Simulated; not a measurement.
# LaTe: the change of energy above given cell and pressure with volume ratio

Plane-wave density functional theory, PAW datasets, Gaussian smearing 0.05 eV: equation of state, the given zero-pressure cell scaled in volume with shape and atoms relaxed. The results are calculated, by an electronic-structure code.

The cell before it is scaled or strained (space group Fm-3m, No. 225):
```
CELL_PARAMETERS angstrom
0.00000 3.26540 3.26540
3.26540 0.00000 3.26540
3.26540 3.26540 0.00000
ATOMIC_POSITIONS crystal
La 0.50000 0.50000 0.50000
Te 0.00000 0.00000 0.00000
```

Settings of every row: functional rPW86-PBE; exact exchange fraction 0; fraction rule fixed; exchange screening 0 Å⁻¹; dispersion rVV10; spin treatment none; moment partition spheres; spin axis none; wave cutoff 420 eV; k mesh 6x6x6.

Atom hubbard u: 0 on all atoms.

Limits: no spin-orbit coupling, which matters for these elements.

```
row  volume ratio  V (Å³/atom)  energy above given cell (meV per atom)  pressure (GPa)
  1          0.96       33.427                                   10.29            2.47
  2          0.98       34.123                                       ?               ?
  3             1        34.82                                       0           -0.01
  4          1.02       35.516                                    2.35           -1.05
  5          1.04       36.212                                    9.01           -1.99
```

Question: what energy above given cell and pressure should row 2 give?

Worked fit of energy above given cell. Take u = (V_r/V)^(2/3) − 1 with V_r = 35.168 Å³ an atom, which is twice the finite (Eulerian) strain; such expansions in the strain, on which the Birch-Murnaghan equation of state is built, carry the rest volume and the bulk modulus. The shown rows have u = 0.03443, 0.00665, -0.00654, -0.01931. Least squares give energy above given cell = 0.603 − 178.01 × u + 13341.1 × u² meV per atom; a straight line predicts inner rows, each left out in turn, worse (root mean square 5.9 against 0.025 meV per atom). The rows lie off it by 0.00, -0.01, 0.01, 0.00. Its lowest point lies at u = 0.0067, or V = 34.82 Å³ an atom, and the curvature there gives the bulk modulus with shape and atoms relaxed, B = (4/9)(1 + u)² E″(u)/V = 55.3 GPa. The withheld row has u = 0.02031, so the fit gives 0.603 − 178.01 × (0.02031) + 13341.1 × (0.02031)² = 2.49 meV per atom.

The calculation gave 2.47 meV per atom. The fit lies 0.02 meV per atom (0.19 % of the column's range) above it; its largest miss of a shown row is 0.01 meV per atom.

Worked fit of pressure. Take u = (V_r/V)^(2/3) − 1 with V_r = 35.168 Å³ an atom, which is twice the finite (Eulerian) strain; such expansions in the strain, on which the Birch-Murnaghan equation of state is built, carry the rest volume and the bulk modulus. The shown rows have u = 0.03443, 0.00665, -0.00654, -0.01931. Least squares give pressure = −0.545 + 79.35 × u + 238.7 × u² GPa; a straight line predicts inner rows, each left out in turn, worse (root mean square 0.11 against 0.0081 GPa). All shown rows lie on it to the printed digit. The pressure vanishes at u = 0.0067, or V = 34.82 Å³ an atom, and there the bulk modulus with shape and atoms relaxed is B = −V dP/dV = (2/3)(1 + u) dP/du = 55.4 GPa. The withheld row has u = 0.02031, so the fit gives −0.545 + 79.35 × (0.02031) + 238.7 × (0.02031)² = 1.17 GPa.

The calculation gave 1.16 GPa. The fit lies 0.01 GPa (0.22 % of the column's range) above it, one unit of the last digit.

Time and hardware: 5 of the runs behind this (inputs of 2 atoms) took 1.6 to 1.9 s of wall time each (median 1.7 s), on 4 threads of Arm Neoverse N1. Launch command: `dft run input.yaml --threads 4 --pin off --max-ram 6144MiB --backend cpu --events-out ev --progress --plain --runs-dir out`. The hosts were shared, so the times are rough. The program was a development build.
